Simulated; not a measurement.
input.yaml

```yaml
crystal:
  lattice:
    - [4.7923130529, 0.0, 0.0]
    - [-2.3961565265, 4.1502648467, 0.0]
    - [0.0, 0.0, 2.6342051625]
  atoms:
    - { symbol: Nb, position: [0.0, 0.0, 0.0] }
    - { symbol: Nb, position: [0.3333333333, 0.6666666667, 0.5] }
    - { symbol: Nb, position: [0.6666666667, 0.3333333333, 0.5] }
hamiltonian:
  xc: lda
  pseudopotentials:
    kind: paw
    paw:
      Nb: "pseudopotentials/Nb.paw"
basis:
  ecutwfc: 420
  fft_grid_basis: typed
kpoints:
  mp_grid: { grid: [9, 9, 13], shift: [0, 0, 0] }
magnetization:
  spin_polarized: false
scf:
  occupations: { method: fermi_dirac, width: 0.1 }
  lower_state_search: "off"
output:
  stress: true
```

and its output:

```
Warning: the record states the generating functional pbe (its physics header spells it `PBE`), which answers neither for hamiltonian.xc's functional nor for the lda family's — results may be inconsistent (PPs are generated against a specific XC)
Engine: dft, x86_64-unknown-linux-gnu
Pseudopotentials: kind: paw
Pseudopotential: Nb, paw, valence charge 13, recommended cutoff 420 eV (normal) 
Functional definition: SPW92
  exchange = slater_x
  correlation = pw_c
Crystal: 3 atoms, lattice volume = 52.393 Å³
Basis set: ecut = 420 eV, 1017 PW (Γ)
Bands: 24, of which v1, the nominal top of the filled ones, is band 20 counted from 1 (19 counted from 0)
Symmetry: 24 space group operations
Space group: P6/mmm (ITA 191), of the structure as read, at distance tolerance 3.7e-5 Å
k-points: 84 of 1053
Non-local potential: Nb, projectors of the file, l = 0: 3, l = 1: 2, l = 2: 2, l = 3: 1
PAW form: soft (Blöchl's): semilocal exchange-correlation on the pseudo side does not see the compensation charge
PAW frozen core: Nb, regenerated for the run's functional, and the local potential with it (the file was generated under x = pbe(κ = 0.804, μ = 0.2195149727645171), c = pbe(β = 0.06672455060314922))
PAW one-centre angular grid: Nb, 590 points (default); XC on 64 Gauss nodes
Initial density: superposition of atomic densities (neutral atoms: chi_scale 0, normalization atom), corrected by the library's trained network
Initial wavefunctions: pseudopotential atomic-orbital guess
Functional: x = slater, c = lda
SCF iter   1: F=—  HF=-13327.208465 eV  |F-HF|=—  |Δ(HF+E_count)|=         —  Δρ=9.14e-3  dr2=2.55e-2  ethr=1.77e-3  ⟨swp⟩=5.0  Hψ=8163  notcnv=0
SCF iter   2: F=—  HF=-13327.204540 eV  |F-HF|=—  |Δ(HF+E_count)|=   3.93e-3  Δρ=5.22e-3  dr2=1.02e-2  ethr=6.53e-5  ⟨swp⟩=1.1  Hψ=2709  notcnv=0
SCF iter   3: F=—  HF=-13327.202755 eV  |F-HF|=—  |Δ(HF+E_count)|=   1.79e-3  Δρ=4.15e-4  dr2=1.32e-4  ethr=2.62e-5  ⟨swp⟩=2.2  Hψ=2525  notcnv=0
SCF iter   4: F=—  HF=-13327.202734 eV  |F-HF|=—  |Δ(HF+E_count)|=   2.07e-5  Δρ=1.05e-4  dr2=8.24e-6  ethr=3.39e-7  ⟨swp⟩=2.9  Hψ=3918  notcnv=0
SCF iter   5: F=—  HF=-13327.202731 eV  |F-HF|=—  |Δ(HF+E_count)|=   2.66e-6  Δρ=2.14e-5  dr2=3.53e-7  ethr=2.11e-8  ⟨swp⟩=2.5  Hψ=2880  notcnv=0
SCF iter   6: F=-13327.202731 eV  HF=-13327.202731 eV  |F-HF|=1.56e-9  |Δ(HF+E_count)|=   1.03e-8  Δρ=3.56e-6  dr2=3.56e-9  ethr=2.56e-10  ⟨swp⟩=4.0  Hψ=6196  notcnv=0
SCF 1 converged in 6 iterations: F = -13327.202731 eV  dr2 = 3.56e-9
SCF converged after 6 iterations
Free energy (F): -13327.202731 eV
Harris-Foulkes:  -13327.202731 eV  (|F-HF|=1.56e-9)
Internal energy: -13327.108882 eV  (E = F + TS)
E sigma→0 (E₀):  -13327.155807 eV
Entropy (-TS):   -0.093849 eV (-31.283 meV/atom)
Fermi energy:    18.339602 eV
--- Per-component energies (eV) ---
  E_band       = -186.324680
  E_kinetic    = 1191.615529
  E_local      = -2063.259096  (includes V_loc(G=0)·N_el)
  E_nonlocal   = 375.252878
  E_hartree    = 642.336495
  E_xc         = -525.018434
  E_vxc        = -640.163368  (∫ρ·V_xc dr)
  E_paw        = -8896.314600  (= ΣΔE_a)
  E_vpaw       = -334.441862  (= ΣTr[D̂ρ^β])
  E_aug_tail   = 0.000019  (compensation charges beyond the density's cutoff)
  E_ewald      = -4052.998756
  E_core_change = 1.277083  (= ΣΔE_core)
  E_smearing   = -0.093849  (= −TS)
  E_closure    = 0.000000  (closes the sum)
  Σ components = -13327.202731   (vs F -13327.202731, Δ=0.00e0)
--- Stress (GPa, compression-positive) ---
        0.438925       0.000000       0.000000
        0.000000       0.438925       0.000000
        0.000000       0.000000      -0.577858
  P = ⅓ Tr σ = 0.1000 GPa (1.000 kbar)
```

The run behind this (3 atoms in its input) took 1.2 s on 2 threads (processor not recorded). The program was a development build.
